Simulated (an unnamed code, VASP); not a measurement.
# Sn8O15F: VASP beside the unnamed code

Wanted: the spread between two codes on one cell, functional and k mesh. The cell is taken from a series of runs on this material, whose earlier steps may have relaxed, scaled, displaced or heated it; both programs get it as it stands.

Calculated with the unnamed code; plane waves, with VASP 6.6.1 beside it; HSE06.

## 1. Starting point

The cell holds 24 atoms: 8 Sn, 1 F and 15 O. Its edges and angles: a = 6.701 Å, b = 6.701 Å, c = 7.941 Å, α = 115.0°, β = 65.0°, γ = 90.0°. It derives from SnO2. Nearest the centre at fractional (0.693, 0.000, 0.000): F9 at 0.05 Å, Sn5 at 2.16 Å, Sn8 at 2.16 Å, Sn1 at 2.21 Å, O17 at 2.47 Å, O13 at 2.88 Å, O21 at 2.88 Å, O16 at 2.88 Å. The cell carries charge +1.

## 2. VASP: single point, HSE06

With cell and atoms fixed, the geometry can't cause a difference; cores, projectors, grids and the points listed under the comparison can.

Lines of VASP's logs that name or quote its potential files are left out.

The run reads the wave functions of an earlier VASP run, which isn't shown here.

INCAR

```
SYSTEM = Sn8O15F
PREC = Accurate
ENCUT = 520
EDIFF = 1E-06
NELM = 100
ISMEAR = 0
SIGMA = 0.01
LREAL = Auto
ALGO = Normal
LHFCALC = .TRUE.
AEXX = 0.25
GGA = PE
HFSCREEN = 0.208
LASPH = .TRUE.
NELECT = 208
NBANDS = 128
PRECFOCK = Fast
LORBIT = 11
LWAVE = .FALSE.
LCHARG = .FALSE.
ISIF = 2
```

POSCAR

```
Sn8O15F
1.0
   -4.7380000000     -4.7380000000      0.0000000000
   -4.7380000000      4.7380000000      0.0000000000
    0.0000000000     -4.7380000000     -6.3730000000
Sn F O
8 1 15
Direct
    0.0230584581      0.0000000000      0.0000000000
    0.2464567411      0.7498792335      0.4997584670
    0.4987304428      0.5000000000      0.0000000000
    0.7462152080      0.2501207665      0.5002415330
    0.6235573207      0.8679376957      0.7358753915
    0.8751014157      0.6228409055      0.2456818110
    0.1207832268      0.3771590945      0.7543181890
    0.3594327122      0.1320623043      0.2641246085
    0.7005810463      0.0000000000      0.0000000000
    0.9427612341      0.7486878755      0.4973757511
    0.1940772884      0.5000000000      0.0000000000
    0.4401369851      0.2513121245      0.5026242489
    0.6254043617      0.1787220479      0.7506194215
    0.8760669430      0.9312522601      0.2462344148
    0.1223013578      0.6850178454      0.7537655852
    0.3760237832      0.4281026264      0.2493805785
    0.3239968955      0.0000000000      0.0000000000
    0.5548225380      0.7462800393      0.4925600786
    0.8033129792      0.5000000000      0.0000000000
    0.0473826165      0.2537199607      0.5074399214
    0.6254043617      0.5718973736      0.7506194215
    0.8760669430      0.3149821546      0.2462344148
    0.1223013578      0.0687477399      0.7537655852
    0.3760237832      0.8212779521      0.2493805785
```

KPOINTS

```
Automatic mesh
0
Gamma
3 3 2
0 0 0
```

The projector-augmented-wave data sets are Sn_d, F and O (PBE family, release 64).

The run is started by

```console
$ export OMP_NUM_THREADS=3
$ mpirun -np 1 vasp_std
```

Numbers of over 12 decimals in the logs are rounded to 6 here.

The log of the run:

```text
[banner, memory and clock lines left out]
running    1 mpi-ranks, on    1 nodes
 distrk:  each k-point on    1 cores,    1 groups
 distr:  one band on    1 cores,    1 groups
 Offloading initialized ...    1 GPUs detected
 POSCAR found type information on POSCAR SnF O
 POSCAR found :  3 types and      24 ions
 LDA part: xc-table for (Slater+PW92), standard interpolation
|                                                                             |
|           W    W    AA    RRRRR   N    N  II  N    N   GGGG   !!!           |
|           W    W   A  A   R    R  NN   N  II  NN   N  G    G  !!!           |
|           W    W  A    A  R    R  N N  N  II  N N  N  G       !!!           |
|           W WW W  AAAAAA  RRRRR   N  N N  II  N  N N  G  GGG   !            |
|           WW  WW  A    A  R   R   N   NN  II  N   NN  G    G                |
|           W    W  A    A  R    R  N    N  II  N    N   GGGG   !!!           |
|                                                                             |
|     Your reciprocal lattice and k-lattice belong to different lattice       |
|     classes:                                                                |
|                                                                             |
|        The reciprocal lattice is body-centered tetragonal,                  |
|        whereas your k-lattice is base-centered monoclinic.                  |
|                                                                             |
|     Results are often still useful ...                                      |
|                                                                             |

 found WAVECAR, reading the header
 POSCAR, INCAR and KPOINTS ok, starting setup
 FFT: planning ... GRIDC
 FFT: planning ... GRID_SOFT
 FFT: planning ... GRID
 reading WAVECAR
 the WAVECAR file was read successfully
 initial charge from wavefunction
 entering main loop
       N       E                     dE             d eps       ncg     rms          rms(c)
DAV:   1    -0.193866194926E+03   -0.19387E+03   -0.42758E+00  3240   0.978E+00    0.270E+00
DAV:   2    -0.193962267444E+03   -0.96073E-01   -0.47264E-01  3224   0.278E+00    0.241E+00
DAV:   3    -0.193946913735E+03    0.15354E-01   -0.36623E-02  4184   0.105E+00    0.162E+00
DAV:   4    -0.193944325692E+03    0.25880E-02   -0.97350E-03  3480   0.409E-01    0.979E-01
DAV:   5    -0.193943226556E+03    0.10991E-02   -0.12628E-03  2968   0.185E-01    0.572E-01
DAV:   6    -0.193942848296E+03    0.37826E-03   -0.34482E-04  3056   0.837E-02    0.337E-01
DAV:   7    -0.193942739079E+03    0.10922E-03   -0.75948E-05  3536   0.463E-02    0.203E-01
DAV:   8    -0.193942707007E+03    0.32072E-04   -0.28569E-05  3544   0.302E-02    0.122E-01
DAV:   9    -0.193942700140E+03    0.68667E-05   -0.12136E-05  2888   0.172E-02    0.737E-02
DAV:  10    -0.193942699217E+03    0.92342E-06   -0.34589E-06  2360   0.967E-03
   1 F= -.19394270E+03 E0= -.19394270E+03  d E =-.853808E-53
```

OUTCAR, selected parts (step 2):

```text
NELECT = 208

 ion  position               nearest neighbor table
   1  0.023  0.000  0.000-  17 2.02  15 2.03  22 2.03  14 2.03  23 2.03   9 2.16   2 3.19   4 3.19
                             8 3.56   5 3.56   7 3.70   7 3.70   6 3.70   6 3.70
   2  0.246  0.750  0.500-  18 2.04  10 2.04  15 2.07  23 2.07  24 2.07  16 2.07   3 3.19   1 3.19
                             5 3.64   8 3.67   8 3.67   5 3.70   6 3.71   7 3.72   7 3.72   6 3.73
   3  0.499  0.500  0.000-  19 2.04  11 2.04  24 2.06  13 2.06  21 2.06  16 2.06   2 3.19   4 3.19
                             6 3.69   7 3.69   7 3.70   6 3.70   5 3.75   8 3.75   5 3.75   8 3.75
   4  0.746  0.250  0.500-  20 2.04  12 2.04  22 2.07  14 2.07  13 2.07  21 2.07   3 3.19   1 3.19
                             8 3.64   5 3.67   5 3.67   8 3.70   7 3.71   6 3.72   6 3.72   7 3.73
   5  0.624  0.868  0.736-  18 2.01  17 2.02  10 2.03  21 2.04  13 2.04   9 2.19   6 3.12   8 3.37
                             1 3.56   2 3.64   4 3.67   4 3.67   2 3.70   3 3.75   3 3.75
   6  0.875  0.623  0.246-  19 2.04  11 2.04  18 2.05  10 2.06  14 2.06  22 2.06   5 3.12   7 3.13
                             3 3.69   1 3.70   1 3.70   3 3.70   2 3.71   4 3.72   4 3.72   2 3.73
   7  0.121  0.377  0.754-  19 2.04  11 2.04  20 2.05  12 2.06  23 2.06  15 2.06   8 3.12   6 3.13
                             3 3.69   1 3.70   1 3.70   3 3.70   4 3.71   2 3.72   2 3.72   4 3.73
   8  0.359  0.132  0.264-  20 2.01  17 2.02  12 2.03  16 2.04  24 2.04   9 2.19   7 3.12   5 3.37
                             1 3.56   4 3.64   2 3.67   2 3.67   4 3.70   3 3.75   3 3.75
   9  0.701  0.000  0.000-   1 2.16   5 2.19   8 2.19
  10  0.943  0.749  0.497-   5 2.03   2 2.04   6 2.06
  11  0.194  0.500  0.000-   3 2.04   7 2.04   6 2.04
  12  0.440  0.251  0.503-   8 2.03   4 2.04   7 2.06
  13  0.625  0.179  0.751-   5 2.04   3 2.06   4 2.07
  14  0.876  0.931  0.246-   1 2.03   6 2.06   4 2.07
  15  0.122  0.685  0.754-   1 2.03   7 2.06   2 2.07
  16  0.376  0.428  0.249-   8 2.04   3 2.06   2 2.07
  17  0.324  0.000  0.000-   1 2.02   8 2.02   5 2.02
  18  0.555  0.746  0.493-   5 2.01   2 2.04   6 2.05
  19  0.803  0.500  0.000-   6 2.04   7 2.04   3 2.04
  20  0.047  0.254  0.507-   8 2.01   4 2.04   7 2.05
  21  0.625  0.572  0.751-   5 2.04   3 2.06   4 2.07
  22  0.876  0.315  0.246-   1 2.03   6 2.06   4 2.07
  23  0.122  0.069  0.754-   1 2.03   7 2.06   2 2.07
  24  0.376  0.821  0.249-   8 2.04   3 2.06   2 2.07

  LATTYP: Found a body centered tetragonal cell.
 ALAT       =     6.7005438585
 C/A-ratio  =     1.9022336499

 Subroutine GETGRP returns: Found  4 space group operations
 (whereof  4 operations were pure point group operations)

The static configuration has the point symmetry C_2v.

 Found     10 irreducible k-points:

   k-points           NKPTS =     10   k-points in BZ     NKDIM =     18   number of bands    NBANDS=    128

   dimension x,y,z NGX =    50 NGY =   50 NGZ =   60
   dimension x,y,z NGXF=   100 NGYF=  100 NGZF=  120

   ENCUT  =  520.0 eV  38.22 Ry    6.18 a.u.  12.46 12.46 14.77*2*pi/ulx,y,z

 k-points in reciprocal lattice and weights: Automatic mesh
   0.00000000  0.00000000  0.00000000       0.056
   0.33333333  0.00000000  0.00000000       0.111
   0.00000000  0.33333333  0.00000000       0.111
   0.33333333  0.33333333  0.00000000       0.111
  -0.33333333  0.33333333  0.00000000       0.111
   0.00000000  0.00000000  0.50000000       0.056
   0.33333333  0.00000000  0.50000000       0.111
   0.00000000  0.33333333  0.50000000       0.111
   0.33333333  0.33333333  0.50000000       0.111
  -0.33333333  0.33333333  0.50000000       0.111

  exchange ACFDT corr.  =         0.00000000  see jH, gK, PRB 81, 115126

 average (electrostatic) potential at core
       1 -93.5583       2 -93.2576       3 -93.1891       4 -93.2576       5 -93.6017
       6 -93.1920       7 -93.1920       8 -93.6017       9 -66.7133      10 -61.7340
      11 -61.5922      12 -61.7341      13 -61.6390      14 -61.6621      15 -61.6619
      16 -61.6386      17 -62.1673      18 -61.7062      19 -61.5514      20 -61.7060
      21 -61.6386      22 -61.6619      23 -61.6619      24 -61.6386

 E-fermi :   4.8179

 k-point     1 :       0.0000    0.0000    0.0000
  band No.  band energies     occupation
    ...
    100       3.9728      2.00000
    101       4.0284      2.00000
    102       4.0926      2.00000
    103       4.1107      2.00000
    104       4.7110      2.00000
    105       7.6263      0.00000
    106      11.6070      0.00000
    107      11.6714      0.00000
    108      11.8687      0.00000
    109      11.8815      0.00000
    ...

 k-point     2 :       0.3333    0.0000    0.0000
  band No.  band energies     occupation
    ...
    100       3.8556      2.00000
    101       3.9498      2.00000
    102       4.1255      2.00000
    103       4.2796      2.00000
    104       4.5068      2.00000
    105       9.0201      0.00000
    106      10.9682      0.00000
    107      11.5918      0.00000
    108      12.1917      0.00000
    109      12.3721      0.00000
    ...

 k-point     3 :       0.0000    0.3333    0.0000
  band No.  band energies     occupation
    ...
    100       3.9244      2.00000
    101       3.9331      2.00000
    102       4.0982      2.00000
    103       4.1309      2.00000
    104       4.4766      2.00000
    105       9.0993      0.00000
    106      11.1925      0.00000
    107      11.8541      0.00000
    108      11.9800      0.00000
    109      12.1956      0.00000
    ...

  Total       -7.6037207     -7.6037207     -4.7541542      4.9279031      0.0000000      0.0000000
  in kB      -42.5767700    -42.5767700    -26.6207215     27.5936221      0.0000000      0.0000000
  external PRESSURE =     -37.2580872 kB  Pullay stress =       0.0000000 kB

  energy-cutoff  :      520.00
  volume of cell :      286.13
      direct lattice vectors                 reciprocal lattice vectors
    -4.738000000 -4.738000000  0.000000000    -0.105529759 -0.105529759  0.078455986
    -4.738000000  4.738000000  0.000000000    -0.105529759  0.105529759 -0.078455986
     0.000000000 -4.738000000 -6.373000000    -0.000000000  0.000000000 -0.156911972

 POSITION                                       TOTAL-FORCE (eV/Angst)
 -----------------------------------------------------------------------------------
     -0.10925     -0.10925      0.00000        -0.049599     -0.049599      0.000000
     -4.72064      0.01736     -3.18496         0.015658      0.015658      0.026855
     -4.73198      0.00602      0.00000        -0.006129     -0.006129      0.000000
     -4.72064     -4.72064     -3.18804         0.015658      0.015658     -0.026855
     -7.06670     -2.32870     -4.68973         0.067066      0.067066      0.116520
     -7.09725     -2.35925     -1.56573         0.006762      0.006762     -0.006071
     -2.35925     -2.35925     -4.80727         0.006762      0.006762      0.006071
     -2.32870     -2.32870     -1.68327         0.067066      0.067066     -0.116520
     -3.31935     -3.31935      0.00000        -0.030134     -0.030134      0.000000
     -8.01409     -3.27609     -3.16978        -0.032331     -0.032331     -0.027558
     -3.28854      1.44946      0.00000        -0.019601     -0.019601      0.000000
     -3.27609     -3.27609     -3.20322        -0.032331     -0.032331      0.027558
     -3.80995     -5.67282     -4.78370         0.043610     -0.052898     -0.009732
     -8.56308     -0.90519     -1.56925        -0.001218     -0.020814      0.013874
     -3.82508     -0.90519     -4.80375        -0.001218     -0.020814     -0.013874
     -3.80995     -0.93482     -1.58930         0.043610     -0.052898      0.009732
     -1.53510     -1.53510      0.00000         0.006365      0.006365      0.000000
     -6.16462     -1.42662     -3.13909         0.012615      0.012615     -0.016721
     -6.17510     -1.43710      0.00000         0.022202      0.022202      0.000000
     -1.42662     -1.42662     -3.23391         0.012615      0.012615      0.016721
     -5.67282     -3.80995     -4.78370        -0.052898      0.043610     -0.009732
     -5.64319     -3.82508     -1.56925        -0.020814     -0.001218      0.013874
     -0.90519     -3.82508     -4.80375        -0.020814     -0.001218     -0.013874
     -5.67282      0.92805     -1.58930        -0.052898      0.043610      0.009732
 -----------------------------------------------------------------------------------
    total drift:                                0.007808      0.009347      0.001433

  FREE ENERGIE OF THE ION-ELECTRON SYSTEM (eV)
  ---------------------------------------------------
  free  energy   TOTEN  =      -193.9426992168 eV

  energy  without entropy=     -193.9426992168  energy(sigma->0) =     -193.94269922

 total charge
# of ion       s       p       d       tot
------------------------------------------
    1        0.855   1.093  10.389  12.336
    2        0.841   1.081  10.387  12.309
    3        0.841   1.086  10.393  12.320
    4        0.841   1.081  10.387  12.309
    5        0.853   1.090  10.389  12.332
    6        0.845   1.094  10.398  12.337
    7        0.845   1.094  10.398  12.337
    8        0.853   1.090  10.389  12.332
    9        1.751   4.411   0.000   6.162
   10        1.561   3.545   0.000   5.106
   11        1.561   3.550   0.000   5.111
   12        1.561   3.545   0.000   5.106
   13        1.559   3.539   0.000   5.098
   14        1.561   3.538   0.000   5.099
   15        1.561   3.538   0.000   5.099
   16        1.559   3.539   0.000   5.098
   17        1.560   3.569   0.000   5.129
   18        1.561   3.557   0.000   5.118
   19        1.560   3.554   0.000   5.114
   20        1.561   3.557   0.000   5.118
   21        1.559   3.539   0.000   5.098
   22        1.561   3.538   0.000   5.099
   23        1.561   3.538   0.000   5.099
   24        1.559   3.539   0.000   5.098
--------------------------------------------------
tot         31.928  66.304  83.132 181.364

[... 3 further parts left out ...]
```

The run ends at a pressure of -3.73 GPa, with forces up to 0.15 eV/Å.

[end of part 1 of 2]

[Lines on the potential files, build, host, timing and source positions are cut from VASP's logs without a mark.]

[Logs are printed without paths, hosts, clocks, repeated set-up lines and the standing remarks that a program may print on its own settings, such as how far it seeks lower states.]

[Hosts, paths, dates, database ids (printed as entryN), source tags and the programs' standing remarks are cut or masked in the printed files.]

[VASP runs that did not converge can be left out without a line of their own.]
